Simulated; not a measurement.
A trial cell of Zr₃GeMo, before relaxation:

```
CELL_PARAMETERS angstrom
4.42752 0.00000 0.00000
0.00000 4.42752 0.00000
0.00000 0.00000 4.36216
ATOMIC_POSITIONS crystal
Zr 0.50000 0.00000 0.00000
Zr 0.00000 0.50000 0.00000
Zr 0.50000 0.50000 0.00000
Ge 0.50000 0.50000 0.50000
Mo 0.00000 0.00000 0.50000
```

All numbers below come from DFT PBE, scalar-relativistic, plane waves, PAW. Cutoff 420 eV, Gaussian smearing, Γ-centred meshes. Cell and atoms relax first on a coarse mesh and then on a finer one. In between, the cell is made exact in the group found at 0.06 Å. In metals the finer mesh still leaves noise of several meV/atom or more. The steps can't lower the symmetry of their start. Collinear spin is switched on along the way, since trial moments persisted in a coarse test.

A guess keeps its type if space group and coordination stay and the shape of the cell changes little (axis ratios within about 15 %, angles within 6°); the volume may change.

Task: Will the relaxed cell still be of the starting type?

Result: It keeps its type. The symmetry stays P4/mmm (No. 123). The volume per atom grows by 49.6 %, from 17.1 to 25.6 Å³. The shortest distance goes from 2.18 Å (Zr–Ge) to 2.51 Å (Zr–Zr). The ratio c/a of the conventional cell changes by a factor of 1.02. Counting neighbours within 15 % of an atom's shortest distance, the start has Ge 2, Mo 12, Zr 2/6 and the end Ge 2, Mo 12, Zr 2/6.

The zero of energy is the elements' standard structures at the same level; no fitted shifts are applied.

Task: At what energy does it end?

Result: +1.39 eV/atom. The separate elements lie lower, so it is unstable against them.

The last run used collinear spin, an 8×8×8 mesh for its 5-atom cell and Gaussian smearing of 0.10 eV. The magnetic state reached may not be the lowest. Symmetry constrained the relaxation, so the result can be a saddle point. Another cell of Zr3GeMo relaxed alike but without spin, in Pm-3m, lies 0.72 eV/atom lower, so this cell isn't the stable form at this level.

In counts of neighbours, a slash parts the counts of unlike sites.

Wall time of the runs with 5 atoms in the input, where recorded: PBE single point (2 runs), 5.8 to 52 s each; PBE cell relaxation (3 runs), 69 s to 10 min each. They ran on one thread of Intel Xeon at 2.5 GHz (Skylake/Cascade Lake). Launch command: `dft run input.yaml --threads 1 --pin off --max-ram 2560MiB --backend cpu --events-out ev --progress --plain --runs-dir out`. This isn't a like-for-like benchmark. The hosts were shared, so the times are rough. The program was a development build.
